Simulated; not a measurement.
One structure, 3 elements: CaC3, SrC3, BaC3

Plane-wave DFT with scalar-relativistic PAW potentials, cutoff 420 eV, Γ-centred meshes chosen by cell and gap, Gaussian smearing with energies taken to zero width. Every cell was relaxed (cell and atoms) in a run of its own, within the symmetry of its start. Functional: PBE.

All members share space group R-3c and the same sites; only the element on one set of sites changes (Ca, Sr, Ba). Members needn't be the stable form of their composition. Energies over the elements, where given, are against the elements' standard states in the same functional (H₂, N₂, O₂ and halogens uncorrected, Hg as a solid). The first member:

Space group R-3c:H (No. 167). a = 5.003 Å, b = 5.003 Å, c = 16.415 Å, α = 90.00°, β = 90.00°, γ = 120.00°
```json
{"atom": "Ca", "site": "6b", "symmetry": "-3.", "x": "0.0000", "y": "0.0000", "z": "0.5000"}
{"atom": "C", "site": "18e", "symmetry": ".2", "x": "0.4973", "y": "0.6667", "z": "0.4167"}
```

| compound | V (Å³/atom) | a (Å) | c (Å) | gap on mesh (eV) | energy over elements (eV/atom) |
| --- | --- | --- | --- | --- | --- |
| CaC3 | 14.83 | 5.003 | 16.415 | 1.99 | 0.706 |
| BaC3 | 20.55 | 5.361 | 19.814 | 1.70 | 0.712 |

**Question.** Predict the member with Sr.

**Answer.** V (Å³/atom) 17.46, a (Å) 5.205, c (Å) 17.862, gap on mesh (eV) 2.01, energy over elements (eV/atom) 0.706. Interpolating linearly in period between Ca and Ba would give 17.69 Å³/atom (1.3 % too large) and a gap of 1.84 eV, with 0.709 eV/atom over the elements. Over the whole series the volume grows at each step down the group; the gap has no steady trend; none is bound against its elements in this structure, and Sr comes closest, though by under 10 meV/atom, near what separate runs resolve.

Spin-orbit coupling is left out, which matters for the bands of heavy elements.

Timing: 7 timed runs behind this took 2.5 to 40 s of wall time each (median 4 s), on one thread of Arm Neoverse V1 or Arm Neoverse V2 (where recorded). Launch command of the longest: `dft run input.yaml --threads 1 --pin off --max-ram 2560MiB --backend cpu --events-out ev --progress --plain --runs-dir out`. Some hosts were shared with other jobs. The program was a development build.
